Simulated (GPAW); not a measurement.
# AgAu (Fm-3m) in GPAW: convergence with convergence criteria

Aim: find how far convergence criteria must go before the results for AgAu settle, at PBE. This setting moves, with any that are tied to it; all else stays.

Program: GPAW 26.7.0. These are calculated values, not measurements. Logs are shortened: lines on timing, memory, paths and dates and some standing lists are left out, and cuts for length are marked. The log counts tension as positive stress, the text compression.

**1. Starting point**

It takes space group Fm-3m (No. 225, cubic). The conventional cell has a = 5.168 Å, b = 5.168 Å, c = 5.168 Å, α = 90.00°, β = 90.00°, γ = 90.00°. Ag (site symmetry m-3m) has 6 Au at 2.58 Å as nearest neighbours. Around Au (site symmetry m-3m) lie 6 Ag at 2.58 Å.

The cell was built by a generator and needn't be a form met in nature.

**2. With convergence criteria density=0.001 energy=0.01 eigenstates=0.0001**

File run.py:

```python
from ase.dft.bandgap import bandgap
from ase.io import read, write
from ase.units import GPa
from gpaw import GPAW, PW

atoms = read('POSCAR')

calc = GPAW(mode=PW(600),
            xc='PBE',
            kpts={'size': (9, 9, 9), 'gamma': True},
            occupations={'name': 'fermi-dirac', 'width': 0.05},
            nbands=27,
            convergence={'density': 0.001, 'energy': 0.01, 'eigenstates': 0.0001},
            maxiter=100,
            txt='gpaw.txt')
atoms.calc = calc
energy = atoms.get_potential_energy()
forces = atoms.get_forces()
stress = atoms.get_stress()
calc.write('gs.gpw')
write('result.traj', atoms)
print(f'Energy: {energy:.6f} eV')
print('Forces (eV/A):')
print(forces.round(4))
print('Stress (GPa):', (stress / GPa).round(3))
print('Fermi level:', round(calc.get_fermi_level(), 4), 'eV')
print(f'Gap: {bandgap(calc)[0]:.4f} eV, direct: {bandgap(calc, direct=True)[0]:.4f} eV')
```

File POSCAR:

```
AgAu
1.0
    0.0000000000      2.5837771300      2.5837771300
    2.5837771300      0.0000000000      2.5837771300
    2.5837771300      2.5837771300      0.0000000000
Ag Au
1 1
Direct
    0.5000000000      0.5000000000      0.5000000000
    0.0000000000      0.0000000000      0.0000000000
```

Potentials or basis: GPAW PAW data sets (gpaw-data 1.2.1), pw.

Run with:

```bash
$ OMP_NUM_THREADS=1 python run.py
```

gpaw.txt:

```text
__  _  _
 | _ |_)|_||  |
 |__||  | ||/\| - 26.7.0

Input parameters:
  mode=PW(ecut=600.0),
  convergence={'density': 0.001, 'energy': 0.01, 'eigenstates': 0.0001},
  kpts=MonkhorstPack(size=(9, 9, 9), gamma=True),
  maxiter=100,
  nbands=27,
  occupations=Occupations(name='fermi-dirac', width=0.05),
  xc=XC(name='PBE')

Diagonalizing LCAO Hamiltonian
Converting LCAO to pw mode

               Ag

       Au

Atoms  # Å, Bohr magnetons
|   | symbol |        x |        y |        z |    initial magnetic moments |
|---|--------|----------|----------|----------|-----------------------------|
| 0 |     Ag | 2.583777 | 2.583777 | 2.583777 | ( 0.0000,  0.0000,  0.0000) |
| 1 |     Au | 0.000000 | 0.000000 | 0.000000 | ( 0.0000,  0.0000,  0.0000) |

Unit cell  # Å
| periodic |        x |        y |        z |  lengths |    angles |
|----------|----------|----------|----------|----------|-----------|
|      yes | 0.000000 | 2.583777 | 2.583777 | 3.654013 | 60.000000 |
|      yes | 2.583777 | 0.000000 | 2.583777 | 3.654013 | 60.000000 |
|      yes | 2.583777 | 2.583777 | 0.000000 | 3.654013 | 60.000000 |

Number of symmetries: 48
Symmetry operations  # r_c * U_cc + t_c -> r_c
|    | kind |            matrix            |
|----|------|------------------------------|
|  0 |  σ   |  1, 0, 0,  1, 0,-1,  1,-1, 0 |
|  1 |  C2  |  1, 0, 0,  1,-1, 0,  1, 0,-1 |
|  2 |  E   |  1, 0, 0,  0, 1, 0,  0, 0, 1 |
|  3 |  σ   |  1, 0, 0,  0, 0, 1,  0, 1, 0 |
|  4 |  C4  |  1, 0,-1,  1, 0, 0,  1,-1, 0 |
|  5 |  S6  |  1, 0,-1,  1,-1, 0,  1, 0, 0 |
|  6 |  σ   |  1, 0,-1,  0, 1,-1,  0, 0,-1 |
|  7 |  C3  |  1, 0,-1,  0, 0,-1,  0, 1,-1 |
|  8 |  S6  |  1,-1, 0,  1, 0, 0,  1, 0,-1 |
|  9 |  C4  |  1,-1, 0,  1, 0,-1,  1, 0, 0 |
| 10 |  C3  |  1,-1, 0,  0,-1, 1,  0,-1, 0 |
| 11 |  σ   |  1,-1, 0,  0,-1, 0,  0,-1, 1 |
| 12 |  σ   |  0, 1, 0,  1, 0, 0,  0, 0, 1 |
| 13 |  C4  |  0, 1, 0,  0, 1,-1, -1, 1, 0 |
| 14 |  C3  |  0, 1, 0,  0, 0, 1,  1, 0, 0 |
| 15 |  S6  |  0, 1, 0, -1, 1, 0,  0, 1,-1 |
| 16 |  C2  |  0, 1,-1,  1, 0,-1,  0, 0,-1 |
| 17 |  σ   |  0, 1,-1,  0, 1, 0, -1, 1, 0 |
| 18 |  S4  |  0, 1,-1,  0, 0,-1,  1, 0,-1 |
| 19 |  C4  |  0, 1,-1, -1, 1, 0,  0, 1, 0 |
| 20 |  C3  |  0, 0, 1,  1, 0, 0,  0, 1, 0 |
| 21 |  σ   |  0, 0, 1,  0, 1, 0,  1, 0, 0 |
| 22 |  S6  |  0, 0, 1,  0,-1, 1, -1, 0, 1 |
| 23 |  C4  |  0, 0, 1, -1, 0, 1,  0,-1, 1 |
| 24 |  S4  |  0, 0,-1,  1, 0,-1,  0, 1,-1 |
| 25 |  C3  |  0, 0,-1,  0, 1,-1,  1, 0,-1 |
| 26 |  C2  |  0, 0,-1,  0,-1, 0, -1, 0, 0 |
| 27 |  S6  |  0, 0,-1, -1, 0, 0,  0,-1, 0 |
| 28 |  S4  |  0,-1, 1,  1,-1, 0,  0,-1, 0 |
| 29 |  C4  |  0,-1, 1,  0, 0, 1, -1, 0, 1 |
| 30 |  C2  |  0,-1, 1,  0,-1, 0,  1,-1, 0 |
| 31 |  σ   |  0,-1, 1, -1, 0, 1,  0, 0, 1 |
| 32 |  C3  |  0,-1, 0,  1,-1, 0,  0,-1, 1 |
| 33 |  S6  |  0,-1, 0,  0, 0,-1, -1, 0, 0 |
| 34 |  S4  |  0,-1, 0,  0,-1, 1,  1,-1, 0 |
| 35 |  C2  |  0,-1, 0, -1, 0, 0,  0, 0,-1 |
| 36 |  C2  | -1, 1, 0,  0, 1, 0,  0, 1,-1 |
| 37 |  S6  | -1, 1, 0,  0, 1,-1,  0, 1, 0 |
| 38 |  S4  | -1, 1, 0, -1, 0, 1, -1, 0, 0 |
| 39 |  C3  | -1, 1, 0, -1, 0, 0, -1, 0, 1 |
| 40 |  S6  | -1, 0, 1,  0, 0, 1,  0,-1, 1 |
| 41 |  C2  | -1, 0, 1,  0,-1, 1,  0, 0, 1 |
| 42 |  C3  | -1, 0, 1, -1, 1, 0, -1, 0, 0 |
| 43 |  S4  | -1, 0, 1, -1, 0, 0, -1, 1, 0 |
| 44 |  C2  | -1, 0, 0,  0, 0,-1,  0,-1, 0 |
| 45 |  i   | -1, 0, 0,  0,-1, 0,  0, 0,-1 |
| 46 |  σ   | -1, 0, 0, -1, 1, 0, -1, 0, 1 |
| 47 |  C2  | -1, 0, 0, -1, 0, 1, -1, 1, 0 |

BZ-sampling:
  Number of BZ points: 729
  Number of IBZ points: 35

  Monkhorst-Pack size: [9, 9, 9]
  Monkhorst-Pack shift: [0, 0, 0]

K-points  # in reciprocal-cell coordinates
|     |                                coordinates |     weight |
|-----|--------------------------------------------|------------|
|   0 | (  0.00000000,   0.00000000,   0.00000000) | 0.00137174 |
|   1 | (  0.11111111,   0.11111111,   0.00000000) | 0.00823045 |
|   2 | (  0.11111111,   0.11111111,   0.11111111) | 0.01097394 |
|   3 | (  0.22222222,   0.11111111,   0.11111111) | 0.01646091 |
|   4 | (  0.22222222,   0.22222222,   0.00000000) | 0.00823045 |
|   5 | (  0.22222222,   0.22222222,   0.11111111) | 0.03292181 |
|   6 | (  0.22222222,   0.22222222,   0.22222222) | 0.01097394 |
|   7 | (  0.33333333,   0.22222222,   0.11111111) | 0.03292181 |
|   8 | (  0.33333333,   0.22222222,   0.22222222) | 0.03292181 |
|   9 | (  0.33333333,   0.33333333,  -0.33333333) | 0.01646091 |
| ... |                                            |            |
|  34 | (  0.44444444,   0.44444444,   0.44444444) | 0.01097394 |

Plane wave coefficients: 1167
Cutoff: 600.0 eV

Spin-components: 1 (collinear spins)
Bands:           27
Projectors:      12
Spin-degeneracy: 2
Datatype:        complex128

Parallelization:
  kpt:    1
  domain: 1
  band:   1

Density:
  Valence electrons: 28.0
  Components: 1
  Grid points: [21 21 21]
  Charge: 0.0  # |e|

Potential:
  Grid points: [21 21 21]

species:
  Ag:
    name:    Silver
    Z:       47.0
    valence: 17
    core:    30
    charge:  0.0  # [|e|]
    compensation charges:
      type: gauss
      rc: 0.40  # [Å]
      lmax: 2
    cutoffs:
      filter: 2.35  # [Å]
      core: 2.19  # [Å]
    projectors
    | kind |    occ | energy [eV] | rcut [Å] |
    |------|--------|-------------|----------|
    |   5s |  1.000 |      -4.401 |    1.286 |
    |   4p |  6.000 |     -58.577 |    1.328 |
    |   5p |  0.000 |      -0.738 |    1.328 |
    |   4d | 10.000 |      -7.446 |    1.180 |
    |    s |        |      22.811 |    1.286 |
    |    d |        |      19.766 |    1.180 |

    Using partial waves for Ag as LCAO basis

  Au:
    name:    Gold
    Z:       79.0
    valence: 11
    core:    68
    charge:  0.0  # [|e|]
    compensation charges:
      type: gauss
      rc: 0.42  # [Å]
      lmax: 2
    cutoffs:
      filter: 2.33  # [Å]
      core: 2.81  # [Å]
    projectors
    | kind |    occ | energy [eV] | rcut [Å] |
    |------|--------|-------------|----------|
    |   6s |  1.000 |      -5.728 |    1.323 |
    |   6p |  0.000 |      -0.775 |    1.323 |
    |   5d | 10.000 |      -6.891 |    1.323 |
    |    s |        |      21.484 |    1.323 |
    |    p |        |      26.436 |    1.323 |
    |    d |        |      20.321 |    1.323 |

    Using partial waves for Au as LCAO basis

Reference energy: -661196.097463  # eV

eigensolver:
  PPCG
  Converge bands: occupied
  niter=2

density mixing:
  MSR1-Mixer
  Pratt-step length: 0.05
  Maximum mixing coefficient: 0.75
  Old densities: 10
  SVD Regularization: 0.005
  Good broyden scale: 1.0
  Trust region scale: 1.0
  Backstep threshold: 4.0
  History deletion threshold: 6.0
  Fourier metric: weight=20.0, sigma=0.015

occupation numbers:
  Fermi-Dirac:
    width: 0.0500  # eV

poisson solver:
  ecut: 4800.0  # eV

xc functional:
  name: PBE with 2 nearest neighbor stencil

convergence criteria:
- Maximum integral of absolute [dens]ity change: 0.001 electrons / valence electron
- Maximum [total energy] change in last 3 cyles: 0.01 eV / valence electron
- Maximum integral of absolute [eigenst]ate change: 0.0001 eV^2 / valence electron
maximum number of iterations: 100

SCF iterations
|iter     | |      energy | eigst |  dens |
|---------|-|-------------|-------|-------|
|iter:   1| |   -5.593744 | -0.34 |       |
|iter:   2| |   -5.477076 | -2.82 | -1.24 |
|iter:   3| |   -5.071964 | -2.38 | -1.29 |
|iter:   4| |   -5.063062 | -4.00 | -2.21 |
|iter:   5| |   -5.061122c| -4.36c| -2.47 |
|iter:   6| |   -5.060775c| -4.67c| -2.89 |
|iter:   7| |   -5.060782c| -5.48c| -3.58c|

Converged in 7 steps
Energy contributions relative to reference atoms: (reference = -661196.097463)

Energy contributions:
  Kinetic:          14.009667
  Coulomb:         -13.556747
  Zero:              0.291343
  External:          0.000000
  Xc:               -5.803522
  Entropy:          -0.003046
  Spinorbit:         0.000000
  ----------------------------
  Free energy:      -5.062305
  Extrapolated:     -5.060782

dipole moment: (-17.774244, -17.774244, -17.774244)  # |e|*Ang

Fermi level: 8.486
Eigenvalues  # (at kpt = [0.000, 0.000, 0.000])
| band index |      eig [eV] | occ [0-2] |
|------------|---------------|-----------|
|          0 |       -46.709 |     2.000 |
|        ... |               |           |
|          6 |         2.656 |     2.000 |
|          7 |         2.656 |     2.000 |
|          8 |         2.656 |     2.000 |
|          9 |         6.654 |     2.000 |
|         10 |         6.654 |     2.000 |
|         11 |         6.654 |     2.000 |
[... 8 lines left out ...]
|         20 |        24.184 |     0.000 |
|         21 |        25.878 |     0.000 |
|        ... |               |           |
|         26 |        31.053 |     0.000 |

No gap
No difference between direct/indirect transitions

Forces  # eV/Ang
|        x |        y |        z |
|----------|----------|----------|
| -0.00000 | -0.00000 |  0.00000 |  # Ag   0
|  0.00000 | -0.00000 | -0.00000 |  # Au   1

Stress tensor  # eV/Ang^3
|         x |         y |         z |
|-----------|-----------|-----------|
| -0.174736 | -0.000000 | -0.000000 |
| -0.000000 | -0.174736 |  0.000000 |
| -0.000000 |  0.000000 | -0.174736 |

# Writing to gs.gpw (mode='')
```

stdout:

```text
Energy: -5.060782 eV
Forces (eV/A):
[[-0. -0.  0.]
 [ 0. -0. -0.]]
Stress (GPa): [-27.996 -27.996 -27.996   0.     -0.     -0.   ]
Fermi level: 8.4863 eV
Gap: 0.0000 eV, direct: 0.0000 eV
```

It took 20 s on 1 thread of Arm Neoverse V1, shared host; peak memory 0.16 GiB.

What came out:

- Free energy: -5.0623 eV
- Pressure: 28.0 GPa
- Band gap on the k mesh: none (metal or under the smearing width)

**3. With convergence criteria default**

run.py, as its differences from that of step 2:

```diff
@@ -12,3 +12,2 @@
             nbands=27,
-            convergence={'density': 0.001, 'energy': 0.01, 'eigenstates': 0.0001},
             maxiter=100,
```

POSCAR is that of step 2.

Potentials or basis: GPAW PAW data sets (gpaw-data 1.2.1), pw.

Run with:

```bash
$ OMP_NUM_THREADS=1 python run.py
```

Run time: 26 s. Hardware: 1 thread of Arm Neoverse V1, shared host; peak memory 0.16 GiB.

Results (log left out):

```
Free energy            : -5.0623 eV
Pressure               : 28.0 GPa
Band gap on the k mesh : none (metal or under the smearing width)
```

**4. With convergence criteria density=1e-05 energy=1e-05**

run.py, as its differences from that of step 3:

```diff
@@ -12,2 +12,3 @@
             nbands=27,
+            convergence={'density': 1e-05, 'energy': 1e-05},
             maxiter=100,
```

POSCAR is that of step 3.

Run with:

```bash
$ OMP_NUM_THREADS=1 python run.py
```

Wall time 26 s (1 thread of Arm Neoverse V1, shared host); peak memory 0.16 GiB.

It converged, with:

```yaml
Free_energy: -5.0623 eV
Pressure: 28.0 GPa
Band_gap_on_the_k_mesh: none (metal or under the smearing width)
```

**5. With convergence criteria density=1e-05 forces=0.0001**

run.py, as its differences from that of step 4:

```diff
@@ -12,3 +12,3 @@
             nbands=27,
-            convergence={'density': 1e-05, 'energy': 1e-05},
+            convergence={'density': 1e-05, 'forces': 0.0001},
             maxiter=100,
```

POSCAR is that of step 4.

Run with:

```bash
$ OMP_NUM_THREADS=1 python run.py
```

Run time: 27 s. Hardware: 1 thread of Arm Neoverse V1, shared host; peak memory 0.16 GiB.

It converged, with:

* Free energy: -5.0623 eV
* Pressure: 28.0 GPa
* Band gap on the k mesh: none (metal or under the smearing width)

**6. With convergence criteria density=1e-06 energy=1e-06 eigenstates=1e-10**

run.py, as its differences from that of step 5:

```diff
@@ -12,3 +12,3 @@
             nbands=27,
-            convergence={'density': 1e-05, 'forces': 0.0001},
+            convergence={'density': 1e-06, 'energy': 1e-06, 'eigenstates': 1e-10},
             maxiter=100,
```

POSCAR is that of step 5.

Potentials or basis: GPAW PAW data sets (gpaw-data 1.2.1), pw.

Run with:

```bash
$ OMP_NUM_THREADS=1 python run.py
```

Wall time 32 s (1 thread of Arm Neoverse V1, shared host); peak memory 0.16 GiB.

Results (log left out):

* Free energy: -5.0623 eV
* Pressure: 28.0 GPa
* Band gap on the k mesh: none (metal or under the smearing width)

**7. The series at a glance**

```tsv
convergence criteria	energy less the tightest run, at zero smearing (meV/atom)	SCF cycles	CPU time (s)	peak memory (GiB)
density=0.001 energy=0.01 eigenstates=0.0001	0.00	7	20	0.16
default	0.00	9	26	0.16
density=1e-05 energy=1e-05	0.00	9	26	0.16
density=1e-05 forces=0.0001	0.00	10	27	0.16
density=1e-06 energy=1e-06 eigenstates=1e-10	0.00	11	31	0.16
```

Against the tightest run, the energy stays within 1 meV/atom from density=0.001 energy=0.01 eigenstates=0.0001 on. The tightest run that finished is the yardstick and may itself not be fully converged.

Caveats: with these Cu and Au data sets, volumes or pressures lay over 1.5 % or 2 GPa off other programs in two to four cells of ten; the pressure on the cell as given is tens of GPa.
